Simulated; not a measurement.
**LuTe₂Se, a cell with some sites substituted**

```
CELL_PARAMETERS angstrom
4.34342 0.10296 -0.07041
1.86932 -12.02901 0.22155
0.07058 0.08763 -4.19590
ATOMIC_POSITIONS crystal
Lu 0.24259 0.64156 0.73065
Lu 0.80824 0.34664 0.27622
Se 0.29849 0.39953 0.70261
Se 0.60204 0.62079 0.23950
Te 0.97001 0.12127 0.77220
Te 0.00285 0.86840 0.20673
Te 0.51385 0.86834 0.81919
Te 0.43561 0.13781 0.22645
```

Method: r2SCAN, no spin polarisation; PAW, plane waves to 500 eV, 4×2×4 Γ-centred mesh, gaussian occupations (width 0.1368 eV), atoms fixed.

(1) What do density and ELF say about some of the short contacts?

(2) Is the cell too large or too small?

(3) What happens at the Fermi level?

(4) What is the formation energy?

Origin: a cell with some sites substituted, so it need not be a known compound. Caveats: many states at the Fermi level without spin polarisation, so a magnetic state may lie lower; the k mesh is coarse if the cell is a metal; atoms or cell far from equilibrium.

Answers

(1) Lu–Se at 2.53 Å: least valence density 0.49 e/Å³ and ELF 0.29 there. Te–Te at 2.71 Å: least valence density 0.48 e/Å³ and ELF 0.59 there. Te–Lu at 3.15 Å: least valence density 0.20 e/Å³ and ELF 0.24 there. These are pseudo-fields; inside the PAW spheres they differ from the all-electron ones.

(2) The pressure is 3.3 GPa (compression positive), so with the atoms held at these fractions the cell would first expand; the forces are large, so a full relaxation may end otherwise. The principal stresses -0.1, 3.3, 6.7 GPa differ, so its shape would change too.

(3) It is a metal, with about 2.8 states/eV a cell as the mean within 0.25 eV of the Fermi level, mostly Te p (72 %).

(4) -0.78 eV an atom against the elements' usual phases (free molecules for gases, crystals otherwise, with no correction for O₂ or N₂), so it is bound against them; other compounds may still compete. Relaxing would lower it.

Cost: the run behind this (8 atoms in its input) needed 89 s (wall time) on 2 threads (processor not recorded). The program was a development build.
